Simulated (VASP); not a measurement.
Crystal: RhO2.

```
CELL_PARAMETERS angstrom
0.00000 2.39676 2.39676
2.39676 0.00000 2.39676
2.39676 2.39676 0.00000
ATOMIC_POSITIONS crystal
Rh 0.00000 0.00000 0.00000
O 0.25000 0.25000 0.25000
O 0.75000 0.75000 0.75000
```

The cell comes from a database or a generator and needn't be the stable form of this composition.

* Program: VASP 6.6.1
* Task: relaxation of cell and atoms
* Functional: optB88-vdW
* Potentials or basis: VASP PAW PBE potentials, release 64 (Rh_pv, O)
* Cutoff: 600 eV
* k mesh: 10 × 10 × 10
* Occupations: fermi-dirac, width 0.05 eV
* Spin: no spin polarisation

At the start: pressure 20.7 GPa; volume 9.18 Å³/atom.

**Question.** How do energy, volume and symmetry change on relaxing?

**Answer.** Over 4 steps the energy falls by 39.0 meV/atom and the volume is 9.83 Å³/atom (+7.1 %); space group Fm-3m (No. 225, to 0.05 Å).

Step by step:
```
step  energy change (eV)  largest force (eV/Å)  pressure (GPa)  volume (Å³)
   1              0.0000                0.0000           20.71        27.54
   2              0.0953                0.0000          -20.15        32.54
   3             -0.1169                0.0000           -0.43        29.52
   4             -0.1169                0.0000           -0.04        29.48
```

Final structure:
```
Rh O
1.0
     0.00000    2.45182    2.45182
     2.45182    0.00000    2.45182
     2.45182    2.45182    0.00000
Rh O
1 2
Cartesian
  0.0000 0.0000 0.0000
  1.2259 1.2259 1.2259
  3.6777 3.6777 3.6777
```

Caveat: the PAW data sets were made with another functional, which shifts forces and pressure a little; an odd number of electrons without spin polarisation forces a metal; a magnetic or distorted state may lie lower.

Cost: the optB88-vdW cell relaxation behind this (3 atoms in its input) took 2.1 min of wall time on one MPI rank of Intel Xeon 6975P-C (Granite Rapids). Launch command: `mpirun -np 1 vasp_std > vasp.out`. The host was shared with other jobs, which can slow a run.
